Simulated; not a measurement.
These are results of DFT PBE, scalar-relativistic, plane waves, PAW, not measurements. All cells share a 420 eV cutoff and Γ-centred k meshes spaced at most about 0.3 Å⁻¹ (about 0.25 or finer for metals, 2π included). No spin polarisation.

These are static total energies at zero pressure. Both are relaxed sheets, periodic along a and b.

Two relaxed structures of K:

A.

```yaml
crystal:
  periodic: [true, true, false]
  lattice:
    - [4.42887, 0.00000, 0.00000]
    - [0.00000, 4.42887, 0.00000]
    - [0.00000, 0.00000, 31.13347]
  atoms:
    - { symbol: K, position: [0.50000, 0.00000, 0.20008] }
    - { symbol: K, position: [0.00000, 0.50000, 0.31384] }
```

B.

```yaml
crystal:
  periodic: [true, true, false]
  lattice:
    - [7.38678, 0.00000, 0.00000]
    - [-3.69339, 6.39714, 0.00000]
    - [0.00000, 0.00000, 23.80000]
  atoms:
    - { symbol: K, position: [0.33333, 0.66667, 0.29412] }
    - { symbol: K, position: [0.66667, 0.33333, 0.29412] }
```

Question: Which would you expect to be lower, and how large is the difference?

Answer: A is lower, by 256 meV/atom. A has layer group p4/nmm (No. 64), 9.8 Å²/atom and no gap on its mesh; B has layer group p6/mmm (No. 80), 23.6 Å²/atom and no gap. Counting all near atoms (those within 1.25 times the shortest distance at each site), A has K 8 and B has K 3. In A, K at height 0.00 Å has 4 K at 4.43 Å. In B, K at height 0.00 Å has 3 K at 4.26 Å. Both come from invented guesses. Shaken at random and relaxed again, B came back.

Cells without such a test can be saddle points.
